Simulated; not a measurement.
Structure: a 12-atom cell of Hf3TiO8 built on the cubic fluorite structure (relaxed group Cmmm), at its r2SCAN minimum. Space group Cmmm (No. 65), orthorhombic; a = 7.052 Å, b = 9.996 Å, c = 3.543 Å in the conventional setting, 10.41 Å³ an atom. Ti has 8 O at 2.11–2.14 Å; O has 4 Hf at 2.16–2.17 Å; O has 2 Ti at 2.14 Å and 2 Hf at 2.19 Å; Hf has 8 O at 2.16–2.19 Å; O has 1 Ti at 2.11 Å and 3 Hf at 2.18–2.19 Å; Hf has 8 O at 2.17–2.19 Å.

The questions ask for values computed with a PAW code on this geometry. No magnetic order and no zero-point or thermal motion; the cell was built from a prototype and may be hypothetical.

Q: Is there a gap with PBE, and of what kind?

A: With PBE the gap is 1.70 eV and direct, at Γ.

Q: Estimate the gap with PBE+SOC on 4×4×8.

A: The PBE+SOC gap is direct at Γ: 1.70 eV. The gap differs by 0.00 eV from PBE's.

Q: What does r2SCAN give for the gap (4×4×8 mesh)?

A: With r2SCAN the gap is 2.06 eV and direct, at Γ. The gap differs by +0.36 eV from PBE's.

Q: What does HSE06 give for the gap (4×4×4 mesh)?

A: HSE06 gives an indirect gap of 3.24 eV, from T to Γ; the least direct gap is 3.28 eV at Γ. The gap differs by +1.54 eV from PBE's.

Q: How does the gap change from PBE to PBE0 (4×4×4)?

A: With PBE0 the valence top lies at T and the conduction bottom at Γ, 3.97 eV higher; the smallest vertical gap, at Γ, is 4.02 eV. The gap differs by +2.27 eV from PBE's.

Q: What are ε∞ and the Born charges with r2SCAN?

A: The electronic dielectric tensor ε∞ is 5.78, 5.80 and 5.99 along x, y and z. Born charges, averaged over directions: Ti +6.16, O -2.89 to -2.85, Hf +5.53 to +5.64 e. The program notes that the ground state's band table doesn't vouch for all the bands that the response reads.

Q: Relaxed again with PBEsol, is the cell stable at the zone centre, and where do its optical modes lie?

A: 4 optical levels at Γ are imaginary (270i, 218i, 81i, 33i cm⁻¹, printed negative), so this structure is unstable at this level.

Q: What do these levels agree on?

A: r2SCAN covers 23 % of the step from PBE to HSE06. For gaps to 0.1 eV, spin-orbit coupling (up to 0.01 eV here) can be left out. The levels disagree on the kind of gap: direct with PBE, PBE+SOC, r2SCAN; indirect with HSE06, PBE0.

Only the levels marked +SOC include spin-orbit coupling.

The meshes of the hybrids are coarse, so their gaps aren't converged to the digits shown.

Time and hardware: 10 timed runs behind this needed 12 s to 3 min of wall time each (median 18 s), on one NVIDIA H100 GPU, with 2 threads of AMD EPYC 7R13 (Zen 3). For example: r2SCAN single point, 12 s; PBE band structure, 13 s; r2SCAN relaxation, 15 s; PBEsol relaxation, 21 s; HSE06 single point, 1.8 min; PBE0 single point, 3 min. The times give a sense of scale, and aren't a controlled comparison. The hosts were shared, and the program was a development build.
